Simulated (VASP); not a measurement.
AgAu: equation of state with r2SCAN

AgAu:

```
Ag Au
1.0
     2.91800    0.00000    0.00000
     0.00000    2.91800    0.00000
     0.00000    0.00000    4.18952
Ag Au
1 1
Cartesian
  0.0000 0.0000 0.0000
  1.4590 1.4590 2.0948
```

The cell was built by a generator and needn't be a form met in nature.

```yaml
Program: VASP 6.6.1
Task: equation of state
Functional: r2SCAN
Potentials_or_basis: VASP PAW PBE potentials, release 64 (Ag, Au)
Cutoff: 520 eV
k_mesh: 9 × 9 × 6
Occupations: fermi-dirac, width 0.05 eV
Spin: no spin polarisation
Further_INCAR_settings: ALGO = Normal; EDIFF = 1e-07; NBANDS = 18
```

```json
{"Equilibrium volume": "17.40 Å³/atom", "Bulk modulus at fixed shape and positions": "129 GPa", "Pressure derivative of the bulk modulus": "5.9"}
```

Energy against volume, from the lowest point:
| volume (Å³/atom) | energy (meV/atom) |
| --- | --- |
| 16.766 | 10.11 |
| 17.123 | 1.77 |
| 17.480 | 0.00 |
| 17.836 | 3.95 |
| 18.193 | 12.87 |
| 18.550 | 26.06 |
| 18.906 | 42.97 |

All runs of the series together: 8.4 min on 1 thread of Intel(R) Xeon(R) Platinum 8488C (Sapphire Rapids), on a shared host.

Caveat: the cell was scaled at fixed shape and fractional positions, which overstates the stiffness of a crystal with free parameters, most of all of layers and chains; the PAW data sets were made with another functional, which shifts forces and pressure a little. The run has no spin-orbit coupling, so splittings on Au are missing.
